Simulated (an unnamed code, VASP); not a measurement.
**TaSi7 in VASP and in the unnamed code**

The input INCAR:

```
SYSTEM = TaSi7
PREC = Accurate
ENCUT = 520
EDIFF = 1E-6
ISMEAR = 0
SIGMA = 0.1
LREAL = .False.
LASPH = .True.
NELM = 80
ALGO = Normal
ISIF = 2
LWAVE = .False.
LCHARG = .False.
GGA = PE
NBANDS = 30
```

Contents of KPOINTS:

```
Automatic mesh
0
Gamma
  4 4 4
  0 0 0
```

The input POSCAR:

```
TaSi7
1.0
    0.0000000000      4.1106028700      4.1106028700
    4.1106028700      0.0000000000      4.1106028700
    4.1106028700      4.1106028700      0.0000000000
Ta Si
1 7
Direct
    0.0000000000      0.0000000000      0.0000000000
    0.6950264300      0.3049735700      0.3049735700
    0.3049735700      0.6950264300      0.6950264300
    0.3049735700      0.6950264300      0.3049735700
    0.6950264300      0.3049735700      0.6950264300
    0.3049735700      0.3049735700      0.6950264300
    0.6950264300      0.6950264300      0.3049735700
    0.5000000000      0.5000000000      0.5000000000
```

Input for the unnamed code:

```yaml
crystal:
  lattice:
    - [0.0, 4.11060287, 4.11060287]
    - [4.11060287, 0.0, 4.11060287]
    - [4.11060287, 4.11060287, 0.0]
  atoms:
    - { symbol: Ta, position: [0.0, 0.0, 0.0] }
    - { symbol: Si, position: [0.69502643, 0.30497357, 0.30497357] }
    - { symbol: Si, position: [0.30497357, 0.69502643, 0.69502643] }
    - { symbol: Si, position: [0.30497357, 0.69502643, 0.30497357] }
    - { symbol: Si, position: [0.69502643, 0.30497357, 0.69502643] }
    - { symbol: Si, position: [0.30497357, 0.30497357, 0.69502643] }
    - { symbol: Si, position: [0.69502643, 0.69502643, 0.30497357] }
    - { symbol: Si, position: [0.5, 0.5, 0.5] }
basis:
  ecutwfc: 420
kpoints:
  mp_grid: { grid: [4, 4, 4] }
hamiltonian:
  xc: pbe
scf:
  occupations: { method: gaussian, width: 0.1 }
  lower_state_search: "off"
output:
  forces: true
  stress: true
  eigenvalues: true
```

Alike in both runs: task single point; functional PBE; k mesh 4 × 4 × 4; occupations gaussian, width 0.1 eV; no spin polarisation.

|  | VASP | unnamed code |
| --- | --- | --- |
| version | VASP 6.6.1 | unnamed code |
| potentials or method | VASP PAW PBE potentials, release 64 (Ta_pv, Si) | scalar-relativistic, plane waves, PAW |
| plane-wave cutoff (eV) | 520 | 420 |
| valence electrons in the cell | 39 | 41 |

|  | VASP | unnamed code | unnamed code less VASP |
| --- | --- | --- | --- |
| gap on the k mesh at the Fermi level (eV) | none | none | - |
| rms of the force components (eV/Å) | 15.256 | 15.412 | +0.1551 |

Atom by atom the forces differ by 0.155 eV/Å (rms over components). A gap of «none» marks a metal or a gap that the smearing closes. The two sets of potentials don't hold the same shells in valence.

Caveats: forces of over 1 eV/Å show positions far from the minimum, so gaps and moduli don't describe the material at rest. The runs have no spin-orbit coupling, so splittings on Ta are missing.

How long it took:

|  | VASP | unnamed code |
| --- | --- | --- |
| wall time | not given | 3.2 s |
| run on | 1 core | 1 thread |
| processor | Intel Xeon 6975P-C (Granite Rapids) | Arm Neoverse V1 |
| launch command | `mpirun -np 1 vasp_std > vasp.out` | `dft run input.yaml --threads 1 --pin off --max-ram 2048MiB --backend cpu --events-out ev --progress --plain --runs-dir out` |

Each run was timed once on a host shared with other jobs, which can slow it. A run may also have computed things that aren't shown. The unnamed code was a development build.
